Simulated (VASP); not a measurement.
# GaAs (Imm2) in VASP: band structure with LDA

Aim: the band structure of GaAs with LDA.

Everything below comes from runs of VASP 6.6.1. Logs are shortened: lines on timing, memory, paths and dates and some standing lists are left out, and cuts for length are marked.

## (1) The structure

It takes space group Imm2 (No. 44, orthorhombic). Conventional cell: a = 3.936 Å, b = 4.036 Å, c = 5.708 Å, α = 90.00°, β = 90.00°, γ = 90.00°. Around Ga (site symmetry mm2) lie 4 As at 2.44 to 2.46 Å. Around As (site symmetry mm2) lie 4 Ga at 2.44 to 2.46 Å.

The cell was built by a generator and isn't the measured one.

## (2) Band structure, LDA

File INCAR:

```
  ALGO = Fast
  EDIFF = 1E-6
  ENCUT = 520
  ISIF = 2
  ISMEAR = 0
  LASPH = T
  LCHARG = F
  LREAL = F
  LWAVE = F
  NBANDS = 26
  NELM = 80
  PREC = Accurate
  SIGMA = 0.02
```

File KPOINTS:

```
k-points
0
Gamma
  8 6 7
```

File POSCAR:

```
GaAs                                    
1.0
    4.0358357053      0.0000000000      0.0000000000
    0.0000000000      5.7075335900      0.0000000000
    0.0000000000      0.0000000000      3.9355167180
  Ga              As            
     2     2
Direct
     0.0000000000000000    0.9984983033911130    0.0000000000000000
     0.5000000000000000    0.4984983033911130    0.5000000000000000
     0.0000000000000000    0.2515016966088870    0.5000000000000000
     0.5000000000000000    0.7515016966088871    0.0000000000000000
```

File KPOINTS_OPT:

```
path GXSYGZURTZ,YT,UX,SR
15
line-mode
reciprocal
 0.0000000000  0.0000000000  0.0000000000  G
-0.5000000000  0.0000000000  0.0000000000  X

-0.5000000000  0.0000000000  0.0000000000  X
-0.5000000000  0.0000000000 -0.5000000000  S

-0.5000000000  0.0000000000 -0.5000000000  S
 0.0000000000  0.0000000000 -0.5000000000  Y

 0.0000000000  0.0000000000 -0.5000000000  Y
 0.0000000000  0.0000000000  0.0000000000  G

 0.0000000000  0.0000000000  0.0000000000  G
 0.0000000000 -0.5000000000  0.0000000000  Z

 0.0000000000 -0.5000000000  0.0000000000  Z
-0.5000000000 -0.5000000000  0.0000000000  U

-0.5000000000 -0.5000000000  0.0000000000  U
-0.5000000000 -0.5000000000 -0.5000000000  R

-0.5000000000 -0.5000000000 -0.5000000000  R
 0.0000000000 -0.5000000000 -0.5000000000  T

 0.0000000000 -0.5000000000 -0.5000000000  T
 0.0000000000 -0.5000000000  0.0000000000  Z

 0.0000000000  0.0000000000 -0.5000000000  Y
 0.0000000000 -0.5000000000 -0.5000000000  T

-0.5000000000 -0.5000000000  0.0000000000  U
-0.5000000000  0.0000000000  0.0000000000  X

-0.5000000000  0.0000000000 -0.5000000000  S
-0.5000000000 -0.5000000000 -0.5000000000  R
```

Potentials or basis: VASP PAW LDA potentials, release 64 (Ga_d, As).

Launch:

```console
cat potpaw_LDA.64/Ga_d/POTCAR potpaw_LDA.64/As/POTCAR > POTCAR
mpirun -np 1 vasp_std > vasp.out
```

OUTCAR:

```text
EDIFF = 1E-6
   ENCUT = 520
   ISIF = 2
   ISMEAR = 0
   LASPH = T
   LREAL = F
   NELM = 80
   PREC = Accurate

 ion  position               nearest neighbor table
   1  0.000  0.998  0.000-   3 2.44   3 2.44   4 2.46   4 2.46
   2  0.500  0.498  0.500-   4 2.44   4 2.44   3 2.46   3 2.46
   3  0.000  0.252  0.500-   1 2.44   1 2.44   2 2.46   2 2.46
   4  0.500  0.752  0.000-   2 2.44   2 2.44   1 2.46   1 2.46

  LATTYP: Found a simple orthorhombic cell.
 ALAT       =     3.9355167180
 B/A-ratio  =     1.0254906775
 C/A-ratio  =     1.4502628242

  Lattice vectors:

 A1 = (   0.0000000000,   0.0000000000,   3.9355167180)
 A2 = (   4.0358357053,   0.0000000000,   0.0000000000)
 A3 = (   0.0000000000,   5.7075335900,   0.0000000000)

Analysis of symmetry for initial positions (statically):
=====================================================================
 Subroutine PRICEL returns following result:

  LATTYP: Found a body centered orthorhombic cell.
 ALAT       =     3.9355167180
 B/A-ratio  =     1.0254906775
 C/A-ratio  =     1.4502628242

  Lattice vectors:

 A1 = (  -2.0179178527,  -2.8537667950,  -1.9677583590)
 A2 = (   2.0179178527,  -2.8537667950,   1.9677583590)
 A3 = (  -2.0179178527,   2.8537667950,   1.9677583590)

   2 primitive cells build up your supercell.

 Routine SETGRP: Setting up the symmetry group for a
 simple orthorhombic supercell.

 Subroutine GETGRP returns: Found  4 space group operations
 (whereof  4 operations were pure point group operations)
 out of a pool of  8 trial point group operations.

The static configuration has the point symmetry C_2v.

Analysis of symmetry for dynamics (positions and initial velocities):
=====================================================================
 Subroutine PRICEL returns following result:

  LATTYP: Found a body centered orthorhombic cell.
 ALAT       =     3.9355167180
 B/A-ratio  =     1.0254906775
 C/A-ratio  =     1.4502628242

  Lattice vectors:

 A1 = (  -2.0179178527,  -2.8537667950,  -1.9677583590)
 A2 = (   2.0179178527,  -2.8537667950,   1.9677583590)
 A3 = (  -2.0179178527,   2.8537667950,   1.9677583590)

   2 primitive cells build up your supercell.

 Routine SETGRP: Setting up the symmetry group for a
 simple orthorhombic supercell.

 Subroutine GETGRP returns: Found  4 space group operations
 (whereof  4 operations were pure point group operations)
 out of a pool of  8 trial point group operations.

The dynamic configuration has the point symmetry C_2v.

 Subroutine INISYM returns: Found  4 space group operations
 (whereof  4 operations are pure point group operations),
 and found     2 'primitive' translations

----------------------------------------------------------------------------------------

                                     Primitive cell

  volume of cell :      45.3267

  direct lattice vectors                    reciprocal lattice vectors
    -2.017917853 -2.853766795 -1.967758359    -0.247780156 -0.175207028  0.000000000
     2.017917853 -2.853766795  1.967758359    -0.000000000 -0.175207028  0.254096240
    -2.017917853  2.853766795  1.967758359    -0.247780156  0.000000000  0.254096240

  length of vectors
     4.010991192  4.010991192  4.010991192     0.303467475  0.308646079  0.354908305

  position of ions in fractional coordinates (direct lattice)
     0.001501697  0.001501697  0.000000000
     0.748498303  0.248498303  0.500000000

  ion indices of the primitive-cell ions
   primitive index   ion index
                 1           1
                 2           4

----------------------------------------------------------------------------------------

 KPOINTS: k-points

Automatic generation of k-mesh.
 Grid dimensions read from file:
 generate k-points for:    8    6    7

 Generating k-lattice:

  Cartesian coordinates                     Fractional coordinates (reciprocal lattice)
     0.030972519  0.000000000  0.000000000     0.125000000  0.000000000  0.000000000
     0.000000000  0.029201171  0.000000000     0.000000000  0.166666667  0.000000000
     0.000000000  0.000000000  0.036299463     0.000000000  0.000000000  0.142857143

  Length of vectors
     0.030972519  0.029201171  0.036299463

  Shift w.r.t. Gamma in fractional coordinates (k-lattice)
     0.000000000  0.000000000  0.000000000

 Subroutine IBZKPT returns following result:
 ===========================================

 Found     80 irreducible k-points:

 Following reciprocal coordinates:
            Coordinates               Weight
  0.000000  0.000000  0.000000      1.000000
  0.125000  0.000000  0.000000      2.000000
  0.250000  0.000000  0.000000      2.000000
  0.375000  0.000000  0.000000      2.000000
  0.500000  0.000000  0.000000      1.000000
  0.000000  0.166667  0.000000      2.000000
[... 16 lines left out ...]
  0.250000  0.000000  0.142857      4.000000
  0.375000  0.000000  0.142857      4.000000
 [... further k-points ...]
   k-points           NKPTS =     80   k-points in BZ     NKDIM =     80   number of bands    NBANDS=     26
   number of dos      NEDOS =    301   number of ions     NIONS =      4
   total plane-waves  NPLWV =  37800
   dimension x,y,z NGX =    30 NGY =   42 NGZ =   30
   dimension x,y,z NGXF=    60 NGYF=   84 NGZF=   60
   ions per type =               2   2
   NGX,Y,Z   is equivalent  to a cutoff of  12.36, 12.23, 12.67 a.u.
   NGXF,Y,Z  is equivalent  to a cutoff of  24.72, 24.47, 25.35 a.u.
 SYSTEM =  unknown system
   PREC   = accura    normal or accurate (medium, high low for compatibility)
   ISTART =      0    job   : 0-new  1-cont  2-samecut
   ICHARG =      2    charge: 1-file 2-atom 10-const
   ISPIN  =      1    spin polarized calculation?
   LNONCOLLINEAR =      F non collinear calculations
   LSORBIT =      F    spin-orbit coupling
   LASPH  =      T    aspherical Exc in radial PAW
   ENCUT  =  520.0 eV  38.22 Ry    6.18 a.u.   7.50 10.61  7.32*2*pi/ulx,y,z
   NELM   =     80;   NELMIN=  2; NELMDL= -5     # of ELM steps
   EDIFF  = 0.1E-05   stopping-criterion for ELM
   LREAL  =      F    real-space projection
[... 7 lines left out ...]
   TEBEG  =    0.0;   TEEND  =   0.0 temperature during run
   PSTRESS=    0.0 pullay stress
   NELECT =      36.0000    total number of electrons
   NUPDOWN=      -1.0000    fix difference up-down
   EMIN   =  10.00;   EMAX   =-10.00  energy-range for DOS
   EFERMI =   0.00;   METHOD = LEGACY
   ISMEAR =     0;   SIGMA  =   0.02  broadening in eV -4-tet -1-fermi 0-gaus
   EFERMI_NEDOS =   21; number of points for ismear=-14 and -15
   IALGO  =     68    algorithm
   IMIX   =      4    mixing-type and parameters
     AMIX     =   0.40;   BMIX     =  1.00
     AMIX_MAG =   1.60;   BMIX_MAG =  1.00
  volume/ion in A,a.u.               =      22.66       152.94
  Fermi-wavevector in a.u.,A,eV,Ry     =   1.203320  2.273945 19.700947  1.447979
  Thomas-Fermi vector in A             =   2.339077
   LORBIT       =      0    0 simple, 1 ext, 2 COOP (PROOUT), +10 PAW based schemes
   GGA     = CA    functional components
   LHFCALC =     F    Hartree Fock is set to
   AEXX    =    0.0000 exact exchange contribution
   IVDW    =     0    specifies the selected vdW correction
   LEPSILON=     F    determine dielectric tensor
   LRPA    =     F    only Hartree local field effects (RPA)
 non-spin polarized calculation
 RMM-DIIS sequential band-by-band and
 Gauss-broadening in eV      SIGMA  =   0.02
  energy-cutoff  :      520.00
  volume of cell :       90.65
 maximum number of plane-waves:      2472
   NGX = 15   NGY = 21   NGZ = 15

 number of electron      36.0000003 magnetization

 Free energy of the ion-electron system (eV)
  ---------------------------------------------------
  ext. energy  EPLUGINS =         0.00000000
  ---------------------------------------------------
  free energy    TOTEN  =       -19.25280587 eV

  energy without entropy =      -19.25280587  energy(sigma->0) =      -19.25280587

 E-fermi :   3.9816     XC(G=0):  -9.8982

 val. band max:        3.8902608266   @ k =   0.0000   0.0000   0.0000
 cond. band min:       4.0688471976   @ k =   0.0000   0.0000   0.0000
 fundamental gap:      0.1785863711
 Fermi energy:         3.9815867356

 k-point     1 :       0.0000    0.0000    0.0000
  band No.  band energies     occupation
      1     -11.2588      2.00000
      2     -11.1542      2.00000
      3     -11.1516      2.00000
      4     -11.1513      2.00000
      5     -11.1061      2.00000
      6     -11.1024      2.00000
[... 18 lines left out ...]
     25      11.1108      0.00000
     26      13.9241      0.00000

 k-point     2 :       0.1250    0.0000    0.0000
  band No.  band energies     occupation
      1     -11.2554      2.00000
      2     -11.1601      2.00000
      3     -11.1508      2.00000
      4     -11.1498      2.00000
      5     -11.1078      2.00000
      6     -11.1075      2.00000
[... 18 lines left out ...]
     25      11.7497      0.00000
     26      13.0008      0.00000

 k-point     3 :       0.2500    0.0000    0.0000
  band No.  band energies     occupation
      1     -11.2468      2.00000
      2     -11.1808      2.00000
      3     -11.1447      2.00000
      4     -11.1435      2.00000
      5     -11.1163      2.00000
      6     -11.1125      2.00000
[... 18 lines left out ...]
     25      11.7164      0.00000
     26      11.9103      0.00000

 k-point     4 :       0.3750    0.0000    0.0000
  band No.  band energies     occupation
      1     -11.2359      2.00000
      2     -11.2037      2.00000
      3     -11.1371      2.00000
      4     -11.1360      2.00000
      5     -11.1244      2.00000
      6     -11.1197      2.00000
[... 18 lines left out ...]
     25      10.5122      0.00000
     26      10.7781      0.00000

 k-point     5 :       0.5000    0.0000    0.0000
  band No.  band energies     occupation
      1     -11.2223      2.00000
      2     -11.2223      2.00000
      3     -11.1303      2.00000
      4     -11.1303      2.00000
      5     -11.1283      2.00000
      6     -11.1283      2.00000
[... 18 lines left out ...]
     25       9.5577      0.00000
     26       9.5578      0.00000

 k-point     6 :       0.0000    0.1667    0.0000
  band No.  band energies     occupation
      1     -11.2533      2.00000
      2     -11.1634      2.00000
      3     -11.1487      2.00000
      4     -11.1481      2.00000
      5     -11.1093      2.00000
      6     -11.1058      2.00000
[... 427 lines left out ...]
 k-point    21 :       0.0000    0.0000    0.1429
  band No.  band energies     occupation
      1     -11.2548      2.00000
      2     -11.1643      2.00000
      3     -11.1495      2.00000
      4     -11.1487      2.00000
      5     -11.1124      2.00000
      6     -11.1046      2.00000
[... 18 lines left out ...]
     25      12.0537      0.00000
     26      12.7247      0.00000

 k-point    22 :       0.1250    0.0000    0.1429
  band No.  band energies     occupation
      1     -11.2521      2.00000
      2     -11.1745      2.00000
      3     -11.1461      2.00000
      4     -11.1440      2.00000
      5     -11.1147      2.00000
      6     -11.1069      2.00000
[... 18 lines left out ...]
     25      11.6160      0.00000
     26      11.7543      0.00000

 k-point    23 :       0.2500    0.0000    0.1429
  band No.  band energies     occupation
      1     -11.2461      2.00000
      2     -11.1943      2.00000
      3     -11.1384      2.00000
      4     -11.1370      2.00000
      5     -11.1207      2.00000
      6     -11.1099      2.00000
[... 18 lines left out ...]
     25      10.0813      0.00000
     26      10.5421      0.00000

 k-point    24 :       0.3750    0.0000    0.1429
  band No.  band energies     occupation
      1     -11.2390      2.00000
      2     -11.2144      2.00000
      3     -11.1319      2.00000
      4     -11.1289      2.00000
      5     -11.1253      2.00000
      6     -11.1145      2.00000
[... 18 lines left out ...]
     25      10.2262      0.00000
     26      11.1710      0.00000

 [... further k-points ...]
[... 5 lines left out ...]
  --------------------------------------------------------------------------------------
  -------------------------------------------------------------------------------------
  Total       -1.6952514     -1.3913244     -0.0214004      0.0000000      0.0000000      0.0000000
  in kB      -29.9613232    -24.5898150     -0.3782239      0.0000000      0.0000000      0.0000000
  external PRESSURE =     -18.3097874 kB  Pullay stress =       0.0000000 kB

 VOLUME and BASIS-vectors are now :
 -----------------------------------------------------------------------------
  energy-cutoff  :      520.00
  volume of cell :       90.65
      direct lattice vectors                 reciprocal lattice vectors
     4.035835705  0.000000000  0.000000000     0.247780156  0.000000000  0.000000000
     0.000000000  5.707533590  0.000000000     0.000000000  0.175207028  0.000000000
     0.000000000  0.000000000  3.935516718     0.000000000  0.000000000  0.254096240

 POSITION                                       TOTAL-FORCE (eV/Angst)
 -----------------------------------------------------------------------------------
      0.00000      5.69896      0.00000        -0.000000     -0.010599     -0.000000
      2.01792      2.84520      1.96776        -0.000000     -0.010599     -0.000000
      0.00000      1.43545      1.96776        -0.000000      0.010599      0.000000
      2.01792      4.28922      0.00000         0.000000      0.010599      0.000000
 -----------------------------------------------------------------------------------
    total drift:                                0.000000      0.000692     -0.000003

  FREE ENERGIE OF THE ION-ELECTRON SYSTEM (eV)
  ---------------------------------------------------
  free  energy   TOTEN  =       -19.2528058664 eV

  energy  without entropy=      -19.2528058664  energy(sigma->0) =      -19.25280587
```

Wall time 4.3 min (1 thread of Intel Xeon Platinum 8375C at 2.90GHz (Ice Lake), shared host); peak memory 0.37 GiB.

What came out:

| Property | Result |
| --- | --- |
| Free energy | -19.2528 eV |
| Pressure | -1.8 GPa |
| Largest force | 0.011 eV/Å |
| Band gap on the k mesh | 0.18 eV |
| Band gap along the path | 0.18 eV |

Forces in eV/Å, atoms in the order of the input:
```
Ga   0.000 -0.011  0.000
Ga   0.000 -0.011  0.000
As   0.000  0.011  0.000
As   0.000  0.011  0.000
```

Stress tensor (GPa, compression positive):
```
-3.00  0.00  0.00
 0.00 -2.46  0.00
 0.00  0.00 -0.04
```

Levels at the corners of the path, in eV from the valence-band top:
```tsv
point	band 15	band 16	band 17	band 18	band 19	band 20	band 21	band 22
Γ	-2.59	-0.19	-0.18	0.00	0.18	1.17	1.63	3.40
X	-3.56	-3.56	-1.18	-1.18	2.73	2.73	5.41	5.41
X	-3.56	-3.56	-1.18	-1.18	2.73	2.73	5.41	5.41
S	-2.83	-2.83	-2.82	-2.82	1.20	1.20	1.39	1.39
S	-2.83	-2.83	-2.82	-2.82	1.20	1.20	1.39	1.39
Y	-3.52	-3.52	-1.38	-1.38	2.40	2.40	5.28	5.28
Y	-3.52	-3.52	-1.38	-1.38	2.40	2.40	5.28	5.28
Γ	-2.59	-0.19	-0.18	0.00	0.18	1.17	1.63	3.40
Γ	-2.59	-0.19	-0.18	0.00	0.18	1.17	1.63	3.40
Z	-1.90	-1.90	-1.63	-1.63	1.81	1.81	3.03	3.03
Z	-1.90	-1.90	-1.63	-1.63	1.81	1.81	3.03	3.03
U	-1.29	-1.29	-1.11	-1.11	0.84	0.84	4.45	4.45
U	-1.29	-1.29	-1.11	-1.11	0.84	0.84	4.45	4.45
R	-3.67	-3.67	-3.48	-3.48	4.31	4.31	4.43	4.43
R	-3.67	-3.67	-3.48	-3.48	4.31	4.31	4.43	4.43
T	-1.34	-1.34	-1.30	-1.30	0.62	0.62	4.40	4.40
T	-1.34	-1.34	-1.30	-1.30	0.62	0.62	4.40	4.40
Z	-1.90	-1.90	-1.63	-1.63	1.81	1.81	3.03	3.03
Y	-3.52	-3.52	-1.38	-1.38	2.40	2.40	5.28	5.28
T	-1.34	-1.34	-1.30	-1.30	0.62	0.62	4.40	4.40
U	-1.29	-1.29	-1.11	-1.11	0.84	0.84	4.45	4.45
X	-3.56	-3.56	-1.18	-1.18	2.73	2.73	5.41	5.41
S	-2.83	-2.83	-2.82	-2.82	1.20	1.20	1.39	1.39
R	-3.67	-3.67	-3.48	-3.48	4.31	4.31	4.43	4.43
```

A hybrid or GW would open this gap; LDA tends to underestimate it.
